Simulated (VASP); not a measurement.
# Cd₇Te₈: saddle point by the improved dimer method

Cd₇Te₈, defect, 15 atoms in the cell. PBE, improved dimer method; PAW potentials Te, Cd (PBE set).

Path: a Cd atom hops into a neighbouring Cd vacancy; Atoms free in the vibrations (from 0): 2, 3, 5, 7, 8.

## Input

INCAR.step1:
```
PREC     = Accurate       # precision mode
ENCUT    = 300            # plane-wave cutoff, eV
EDIFF    = 1E-7           # SCF threshold, eV
ISMEAR   = 0              # smearing method
SIGMA    = 0.05           # smearing width, eV
LREAL    = False          # projectors in reciprocal space
LASPH    = True           # aspherical terms in the spheres
NELM     = 100            # most SCF steps
ALGO     = Normal         # electronic algorithm
LWAVE    = False          # write WAVECAR
LCHARG   = False          # write CHGCAR
ISYM     = 0            
KPAR     = 4            
IBRION   = 2              # ionic algorithm
NSW      = 100            # ionic steps
ISIF     = 2              # what is computed and relaxed
EDIFFG   = -0.005         # ionic threshold
POTIM    = 0.5            # step
```

INCAR.step2, as INCAR.step1 but for:
```
- EDIFF = 1E-7
- EDIFFG = -0.005
+ EDIFF = 1E-6
+ EDIFFG = -0.02
```

INCAR.step3, as INCAR.step2 but for:
```
- IBRION = 2
- NSW = 100
- ISIF = 2
- POTIM = 0.5
+ IBRION = 44
+ NSW = 300
```

INCAR.step4, as INCAR.step3 but for:
```
- EDIFF = 1E-6
- IBRION = 44
- NSW = 300
- EDIFFG = -0.02
+ EDIFF = 1E-7
+ IBRION = 5
+ NFREE = 2
+ POTIM = 0.015
+ NSW = 1
```

KPOINTS:
```
k-points
0
Gamma
  2 2 2
```

POSCAR.step1:
```
Cd7Te8
1.0
    0.0000000000      6.4100000000      6.4100000000
    6.4100000000      0.0000000000      6.4100000000
    6.4100000000      6.4100000000      0.0000000000
Te Cd
8 7
Direct
    0.3750000000      0.3750000000      0.3750000000
    0.3750000000      0.3750000000      0.8750000000
    0.3750000000      0.8750000000      0.3750000000
    0.3750000000      0.8750000000      0.8750000000
    0.8750000000      0.3750000000      0.3750000000
    0.8750000000      0.3750000000      0.8750000000
    0.8750000000      0.8750000000      0.3750000000
    0.8750000000      0.8750000000      0.8750000000
    0.0000000000      0.0000000000      0.5000000000
    0.0000000000      0.5000000000      0.0000000000
    0.0000000000      0.5000000000      0.5000000000
    0.5000000000      0.0000000000      0.0000000000
    0.5000000000      0.0000000000      0.5000000000
    0.5000000000      0.5000000000      0.0000000000
    0.5000000000      0.5000000000      0.5000000000
```

POSCAR.step2:
```
Cd7Te8
1.0
    0.0000000000      6.4100000000      6.4100000000
    6.4100000000      0.0000000000      6.4100000000
    6.4100000000      6.4100000000      0.0000000000
Te Cd
8 7
Direct
    0.3750000000      0.3750000000      0.3750000000
    0.3750000000      0.3750000000      0.8750000000
    0.3750000000      0.8750000000      0.3750000000
    0.3750000000      0.8750000000      0.8750000000
    0.8750000000      0.3750000000      0.3750000000
    0.8750000000      0.3750000000      0.8750000000
    0.8750000000      0.8750000000      0.3750000000
    0.8750000000      0.8750000000      0.8750000000
    0.0000000000      0.0000000000      0.0000000000
    0.0000000000      0.5000000000      0.0000000000
    0.0000000000      0.5000000000      0.5000000000
    0.5000000000      0.0000000000      0.0000000000
    0.5000000000      0.0000000000      0.5000000000
    0.5000000000      0.5000000000      0.0000000000
    0.5000000000      0.5000000000      0.5000000000
```

POSCAR.step3:
```
Cd7Te8                                  
1.0
    0.0000000000      6.4100000000      6.4100000000
    6.4100000000      0.0000000000      6.4100000000
    6.4100000000      6.4100000000      0.0000000000
Te Cd
8 7
Direct
    0.3674787102      0.3818157041      0.3579453730
    0.3733873531      0.3726866969      0.8586552076
    0.3592034597      0.8785965837      0.3592390965
    0.3521794715      0.8870911329      0.8709307074
    0.8804858175      0.3567162735      0.3615751573
    0.8837981529      0.3558228756      0.8653562851
    0.8859571721      0.8895796087      0.3460636780
    0.8418226236      0.8449623845      0.8937396146
    1.0339467688      1.0323973130      0.7007874644
    0.9916038555      0.5093475709      0.9817619677
    0.9913203874      0.5126002225      0.4798406937
    0.5081082999      0.9918117655      0.9841262244
    0.5166632616      0.9815141412      0.4817319564
    0.5096329157      0.5033742738      0.9746732262
    0.5044466510      0.5062259456      0.4756222290

   -0.0387429633     -0.0387428846     -0.0000218147
   -0.0566101224     -0.0566097356     -0.0000228762
   -0.0163057200     -0.0790475255     -0.0402834017
   -0.0793763758     -0.0159727576      0.0406583463
   -0.0790477383     -0.0163057209     -0.0402830588
   -0.0159732154     -0.0793763319      0.0406583401
    0.0243294427      0.0243299042     -0.0003542979
   -0.1196812390     -0.1196804957     -0.0003498496
    0.6674642575      0.6674638843      0.0006423759
   -0.0167360371     -0.0160979285      0.0000036919
   -0.0792571749     -0.0786135732     -0.0000052445
   -0.0160973398     -0.0167361526      0.0000043071
   -0.0786116897     -0.0792575763     -0.0000047937
   -0.0476795063     -0.0476792970     -0.0315793142
   -0.0476745783     -0.0476738089      0.0309375899
```

POSCAR.step4:
```
Cd7Te8
1.0
    0.0000000000      6.4100000000      6.4100000000
    6.4100000000      0.0000000000      6.4100000000
    6.4100000000      6.4100000000      0.0000000000
Te Cd
8 7
Selective dynamics
Direct
    0.3842104303      0.3844160245      0.3480991508  F F F
    0.3683752861      0.3683609906      0.8638088928  F F F
    0.3394973825      0.8885823591      0.3969882438  T T T
    0.3450311244      0.8888649277      0.8388399035  T T T
    0.8886344074      0.3399149579      0.3963509378  F F F
    0.8885175177      0.3456077304      0.8384256356  T T T
    0.9208694927      0.9213718427      0.3076147632  F F F
    0.8229934696      0.8234098791      0.9092471564  T T T
    0.0395590813      0.0400590988      0.6999573722  T T T
    0.9938766573      0.4484877764      0.0136000482  F F F
    0.9931044928      0.5527433607      0.4577108739  F F F
    0.4479342908      0.9938513535      0.0143718763  F F F
    0.5522291925      0.9933103770      0.4581191168  F F F
    0.5070677922      0.5075542644      0.9673936317  F F F
    0.5081342830      0.5080075496      0.4815212782  F F F
```

POSCAR.step5:
```
Cd7Te8
1.0
    0.0000000000      6.4100000000      6.4100000000
    6.4100000000      0.0000000000      6.4100000000
    6.4100000000      6.4100000000      0.0000000000
Te Cd
8 7
Selective dynamics
Direct
    0.3734424223      0.3734425051      0.3734426663  F F F
    0.3734424209      0.3734424776      0.8796729116  F F F
    0.3734422924      0.8796731858      0.3734424674  T T T
    0.3370565596      0.8876473066      0.8876474456  T T T
    0.8796731735      0.3734423523      0.3734424583  F F F
    0.8876471964      0.3370566319      0.8876474605  T T T
    0.8876474362      0.8876475582      0.3370560268  F F F
    0.8876467630      0.8876468896      0.8876469423  T T T
    0.9889611124      0.9889611082      0.5110371897  T T T
    0.9889612003      0.5110372573      0.9889614516  F F F
    0.9889624043      0.5110399401      0.5110394451  F F F
    0.5110374680      0.9889609694      0.9889612065  F F F
    0.5110400785      0.9889622447      0.5110396412  F F F
    0.5110395408      0.5110395610      0.9889627361  F F F
    0.4999999314      0.5000000120      0.4999999509  F F F
```

Commands (each step's output is kept before the next begins):
```
cat potpaw_PBE.64/Te/POTCAR potpaw_PBE.64/Cd/POTCAR > POTCAR
cp INCAR.step1 INCAR
cp POSCAR.step1 POSCAR
mpirun -np 8 vasp_std > vasp.out
cp INCAR.step2 INCAR
cp POSCAR.step2 POSCAR
mpirun -np 8 vasp_std > vasp.out
# the block under the positions in POSCAR is the starting axis: the straight line between the two relaxed ends
cp INCAR.step3 INCAR
cp POSCAR.step3 POSCAR
mpirun -np 8 vasp_std > vasp.out
# POSCAR: the saddle point
cp INCAR.step4 INCAR
cp POSCAR.step4 POSCAR
mpirun -np 8 vasp_std > vasp.out
# POSCAR: the relaxed minimum
cp POSCAR.step5 POSCAR
mpirun -np 8 vasp_std > vasp.out
```

## Result

- Barrier (eV): 0.825
- Barrier with zero-point energies (eV): 0.817
- Imaginary frequency (cm⁻¹): 43
- Imaginary modes at the saddle: 1
- Attempt frequency (THz): 5.5
- Force evaluations of the dimer: 92
- Largest force left (eV/Å): 0.0165

Vibrations (cm⁻¹; a negative value is imaginary):

| Mode | Minimum | Saddle |
|---|---|---|
| 1 | 136 | 148 |
| 2 | 125 | 129 |
| 3 | 114 | 118 |
| 4 | 109 | 111 |
| 5 | 103 | 106 |
| 6 | 103 | 104 |
| 7 | 102 | 101 |
| 8 | 101 | 88 |
| 9 | 91 | 86 |
| 10 | 90 | 83 |
| 11 | 88 | 75 |
| 12 | 80 | 58 |
| 13 | 74 | 55 |
| 14 | 67 | 36 |
| 15 | 42 | -43 |

Harmonic rate, classical:

| Temperature (K) | Jumps per second |
|---|---|
| 300 | 0.077 |
| 600 | 6.5e+05 |
| 900 | 1.3e+08 |

The cell is TeCd (16 atoms) with one Cd atom missing.

Limits: the cell holds 15 atoms, so the vacancy or interstitial meets its own images and the barrier isn't that of a lone defect; the attempt frequency counts five atoms alone, the hopping one and four around it, while all others are held.

VASP 6.6.1 took 2008 s on 8 cores (AMD EPYC 9R45 (Zen 5)), a shared host.
